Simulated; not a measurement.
**VTe$_{8}$Mo$_{3}$ (P-6m2)**

Level of theory: DFT PBE, scalar-relativistic, plane waves, PAW.

Cutoff 420 eV; k points 12×12×2 on the computed 12-atom cell (Γ-centred); Gaussian smearing, width 0.10 eV; collinear spin from starting moments 1.1 0.0 0.0 0.0 0.0 0.0 0.0 0.0 0.0 0.0 0.0 0.0 μB.

The structure is relaxed at this level of theory with its symmetry kept, and needn't be the ground state of this composition.

Space group P-6m2 (No. 187), hexagonal, a = 3.566 Å, c = 34.784 Å. Around V lie 6 Te at 2.71 Å; Te on its first site is surrounded by 3 Mo at 2.74 Å; Te on its second site has 3 Mo at 2.74 Å; Te on its third site is surrounded by 3 Mo at 2.74 Å; around Te on its fourth site lie 3 V at 2.71 Å; Mo on a site of symmetry 3m has 6 Te at 2.74 Å; 1 more site not described.

- Volume per atom: 31.92 Å³
- Formation energy from the elements' standard states (uncorrected): -0.274 eV/atom
- Kohn–Sham band gap: 0.16 eV
- Orbital (Löwdin) character of the top 1 eV of the valence band: Te 5p 44 %, Mo 4d 38 %, V 3d 14 %
- Orbital (Löwdin) character of the lowest 1 eV of the conduction band: V 3d 64 %, Te 5p 16 %, Mo 4d 14 %
- Total moment: 0.99 μB per cell
- Moment by site (μB): V1 0.99, Te5 -0.06, Te6 -0.06

Spin-orbit coupling is left out, which matters for the bands of heavy elements. Moments started parallel, and an antiferromagnetic order may lie lower. The cell holds layers, chains or molecules and no dispersion correction was added, so their binding is poorly described.

Only this magnetic start was tried.

The cell was found from a structure generator's guess, not taken from experiment. Kohn–Sham gaps at this level usually fall short of measured ones. Löwdin shares on free-atom orbitals overweight diffuse shells in the empty bands.

Cost: of two of the runs behind this (inputs of 12 atoms), the shorter took 6.1 min of wall time and the longer 8.8 min, on 4 threads of Arm Neoverse V2. Among them: PBE cell relaxation, 6.1 min. Launch command: `dft run input.yaml --threads 4 --pin off --max-ram 8192MiB --backend cpu --events-out ev --progress --plain --runs-dir out`. The hosts were shared, so the times are rough. The program was a development build.
